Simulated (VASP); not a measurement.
ZnSnN2:

```xyz
8
Lattice="3.4091 0.0000 0.0000 0.0000 5.8916 0.0000 0.0000 0.0000 5.5414" Properties=species:S:1:pos:R:3 pbc="T T T"
Zn    0.0000    0.9894    2.7630
Zn    0.0000    4.9022    5.5338
Sn    1.7045    1.9360    5.5410
Sn    1.7045    3.9555    2.7703
N     0.0000    0.9492    4.8388
N     1.7045    1.9664    2.0970
N     1.7045    3.9252    4.8677
N     0.0000    4.9424    2.0681
```

The cell was built by a generator and needn't be a form met in nature.

Base run:

- Program: VASP 6.6.1
- Functional: PBE
- Potentials or basis: VASP PAW PBE potentials, release 64 (Zn, Sn_d, N)
- Cutoff: 520 eV
- k mesh: 10 × 6 × 6
- Occupations: gaussian, width 0.1 eV
- Spin: no spin polarisation

Its results: pressure 0.0 GPa.

Q: The run is repeated on the same cell with these changes: functional from PBE to PBEsol. What comes out?

A: Pressure -5.2 GPa.

PBEsol binds more tightly than PBE, so the same cell stands under less pressure.

Caveats: the PAW data sets were made with another functional, which shifts forces and pressure a little (some runs).

Wall-clock times with 8 atoms in the input: PBEsol single point, 69 s; PBE band structure, 2 min. They ran on 4 MPI ranks of Intel Xeon 6975P-C (Granite Rapids). Launch command: `mpirun -np 4 vasp_std > vasp.out`. The times give a sense of scale, and aren't a controlled comparison. The hosts were shared with other jobs, which can slow a run.
